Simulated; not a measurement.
The elements of this relaxed trial crystal are hidden behind letters.

```
lattice vectors (Å)
   2.9971    0.0000    0.0000
  -1.4986    2.5956    0.0000
   0.0000    0.0000   14.9318
fractional positions
X 0.6667 0.3333 0.6730
X 0.3333 0.6667 0.3270
X 0.6667 0.3333 0.1646
X 0.0000 0.0000 0.0000
X 0.3333 0.6667 0.8354
Z 0.0000 0.0000 0.5000
Q 0.3333 0.6667 0.5885
Q 0.6667 0.3333 0.4115
Q 0.0000 0.0000 0.2475
Q 0.3333 0.6667 0.0820
Q 0.6667 0.3333 0.9180
Q 0.0000 0.0000 0.7525
```

Level of theory: DFT PBE, scalar-relativistic, plane waves, PAW. The final run on the 12-atom cell used 420 eV, a Γ-centred 12×12×4 mesh, 0.10 eV smearing and no spin polarisation.

- Space group: P-3m1 (No. 164)
- Conventional cell: a = 2.997 Å, c = 14.932 Å
- Volume per atom: 9.68 Å³
- Density: 7.25 g/cm³
- Formation energy: −1.41 eV/atom
- Gap on the 12×12×4 mesh of the 12-atom cell: 0 eV (a metal)

Energies are uncorrected and count from the elements' standard states at the same level.

**Question.** X is a d-block element of period 4, Z is a d-block element of period 6 and Q is a p-block element of period 2. Which elements are they?

**Answer.** X = Ti, Z = W, Q = N, so the formula is Ti5WN6. Density times volume gives a mean mass of 7.25 × 9.68/1.6605 = 42.3 u per atom, and this set has 42.3 u. Ti on a site of symmetry 3m has 6 N at 2.10–2.14 Å, 9 Ti at 2.98–3.00 Å and 3 W at 3.11 Å; W has 6 N at 2.18 Å, 6 W at 3.00 Å and 6 Ti at 3.11 Å; around N on its first site lie 3 Ti at 2.14 Å and 3 W at 2.18 Å; 4 more sites not described. Other sets within the hints have nearly the same mass, so mass alone doesn't settle it; this one was computed.

Spin–orbit coupling, which can matter for W, is left out. A structure relaxed within its symmetry needn't be a true minimum.

Wall time of the runs with 12 atoms in the input, where recorded: PBE single point (3 runs), 1.3 to 6.1 s each; PBE cell relaxation, 13 s. They ran on 4 threads of Intel Xeon 6975P-C (Granite Rapids). Launch command: `dft run input.yaml --threads 4 --pin off --max-ram 8192MiB --backend cpu --events-out ev --progress --plain --runs-dir out`. Each time covers all that its run computed. The hosts were shared with other jobs. The program was a development build.
